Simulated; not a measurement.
Wanted: the native input for a run.

```yaml
Task: single point
Functional: LDA
Potentials_or_basis: built-in PAW
Cutoff: "420 eV (not typed: the program's choice for these potentials)"
k_mesh: 6 × 6 × 3
Occupations: gaussian, width 0.05 eV
Spin: non-collinear spin, random start, spin-orbit coupling
Starting_moments: "[[-0.002, 0.258, -0.132], [0.0, 0.0, -0.0], [-0.0, 0.0, -0.0]] μB"
Hubbard_terms: Mo d U = 5 eV
Hubbard_projectors: ortho-atomic (the default)
Double_counting: fll (the default)
```

Crystal: MoSe2.

```
CELL_PARAMETERS angstrom
3.74927 0.00000 0.00000
-1.87464 3.24696 0.00000
0.00000 0.00000 6.04835
ATOMIC_POSITIONS crystal
Mo 0.00000 0.00000 0.00000
Se 0.33333 0.66667 0.25200
Se 0.66667 0.33333 0.74800
```

Measurements of this composition are mostly on another form, of space group No. 194.

The input as run:

input.yaml

```yaml
crystal:
  lattice:
    - [3.74927199, 0.0, 0.0]
    - [-1.874636, 3.24696479, 0.0]
    - [0.0, 0.0, 6.04835388]
  atoms:
    - { symbol: Mo, position: [0.0, 0.0, 0.0], spin: 0.29, spin_axis: [-0.002, 0.258, -0.132] }
    - { symbol: Se, position: [0.3333333333, 0.6666666667, 0.252] }
    - { symbol: Se, position: [0.6666666667, 0.3333333333, 0.748] }
hamiltonian:
  xc: lda
  pseudopotentials: { kind: paw_fr }
  hubbard: { sites: [{ species: Mo, l: d, u_eff: 5.0 }] }
magnetization:
  noncollinear: true
  spin_orbit: true
kpoints:
  mp_grid: { grid: [6, 6, 3] }
scf:
  occupations: { method: gaussian, width: 0.05 }
output:
  forces: true
  stress: true
  eigenvalues: true
```

Potentials or basis: built-in PAW.

Launch:

```sh
$ dft run input.yaml --threads 2 --pin off --max-ram 5632MiB --backend cpu --events-out ev --progress --plain --runs-dir out
```

Results of the run:

```
Pressure               : -5.2 GPa
Largest force          : 0.331 eV/Å
Band gap on the k mesh : none (metal or under the smearing width)
```

Caveat: moments are unreliable in this version under spin-orbit coupling with a hybrid or U, so they aren't listed; the magnetic or orbital state may not be the lowest; the PAW data sets come from PBE, with cores solved anew for the run's functional, which leaves a small shift of forces and pressure; the thresholds are loose for stress.

Run time: 2 min on 2 threads of Arm Neoverse V2 (shared host), peak memory 0.99 GiB.
